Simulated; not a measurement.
# ThS2 in the fluorite structure

Method: PBE, scalar-relativistic; no spin polarisation; PAW, 420 eV, Γ-centred 6×6×6 mesh, 0.05 eV Gaussian smearing; PAW files: the program's generated set soft_2.

```yaml
crystal:
  lattice:
    - [0.00000, 3.33783, 3.33783]
    - [3.33783, 0.00000, 3.33783]
    - [3.33783, 3.33783, 0.00000]
  atoms:
    - { symbol: Th, position: [0.00000, 0.00000, 0.00000] }
    - { symbol: S, position: [0.25000, 0.25000, 0.25000] }
    - { symbol: S, position: [0.75000, 0.75000, 0.75000] }
```

This is a trial structure; measured cells of the compound in the Crystallography Open Database are in space group Pnma.

The run above is the reference. The same cell was run again with other input settings; several of them aren't fit for production, so the rows show the settings' effect and aren't properties of the material.

| keys changed | outcome | ΔE (meV/atom) | P (GPa) | gap on the mesh (eV) | cell moment (μB) | largest force component (eV/Å) | SCF iterations | rough core-seconds | new warnings |
| --- | --- | --- | --- | --- | --- | --- | --- | --- | --- |
| none (reference) | converged | 0.0 | 0.0 | 2.60 | – | 0.000 | – | – | – |
| hamiltonian.hubbard: {"sites": [{"species": "Th", "l": "f", "u_eff": 2.0}], "double_counting": "amf"} | converged | – | 0.0 | 2.60 | – | 0.000 | 8 | 2 | – |
| scf.occupations.method: "gaussian" → "fermi_dirac"; scf.occupations.width: 0.05 → 0.3 | converged | 8.1 | 0.1 | 2.61 | – | 0.000 | 7 | 1.2 | – |
| accuracy: "high"; kpoints.mp_grid.grid: [6, 6, 6] → [2, 2, 2]; basis.ecutwfc: 420 → "400 eV" | converged | 78.2 | 1.4 | 2.61 | – | 0.000 | 8 | 0.6 | cutoff below recommended |
| hamiltonian.hubbard: {"sites": [{"species": "Th", "l": "f", "u_eff": 2.0}], "double_counting": "fll"}; scf.algorithm: "density_mixing" | converged | – | 1.3 | 2.38 | – | 0.000 | 7 | 2.1 | – |
| basis.ecutrho_ratio: 4 → 6 | converged | 0.0 | 0.0 | 2.60 | – | 0.000 | 6 | 1.2 | – |
| scf.mixing.preconditioner: "resta"; scf.convergence.dr2_threshold: 1e-05 | converged | 0.0 | 0.0 | 2.60 | – | 0.000 | 6 | 1.1 | force scf threshold loose; stress scf threshold loose |

These changes also left energy (to 0.1 meV/atom), pressure, gap, moment and forces as in the reference: scf.occupations.width: 0.05 → null; scf.occupations.method: "gaussian" → "tetrahedron"; basis.xc_grid: 1; scf.mixing.preconditioner: "kerker" | scf.mixing.algorithm: "anderson"; scf.mixing.beta: 0.1.

ΔE is the energy with the smearing extrapolated to zero. It is left out where the change alters the Hamiltonian or the spin treatment. The varied runs start from atomic densities (corrected by the program's trained start where that serves), with the default search for lower states unless a row changes it.

Q: What happens with these changes: scf.mixing.preconditioner: "none"; hamiltonian.dispersion: "d4"?

A: outcome converged, P (GPa) -2.6, gap on the mesh (eV) 2.60, largest force component (eV/Å) 0.000, SCF iterations 6, rough core-seconds 1.1.

The pair part of a dispersion correction pulls inward (a three-body part mostly pushes out), and in metals and ionic crystals with large ions it often overbinds.

For this crystal the k-mesh misses a band edge: under PBE at the relaxed cell a band path gives a gap of 2.55 eV where the mesh alone gives 2.60 eV, so gaps on the mesh are upper bounds.

Of the reference: Kohn–Sham gaps of semilocal functionals lie under measured ones, often by a third or more. These numbers lack spin–orbit coupling.

Hardware used for the timed run behind this: 2 threads of Intel Xeon 6975P-C (Granite Rapids). The host was shared, and the program was a development build.
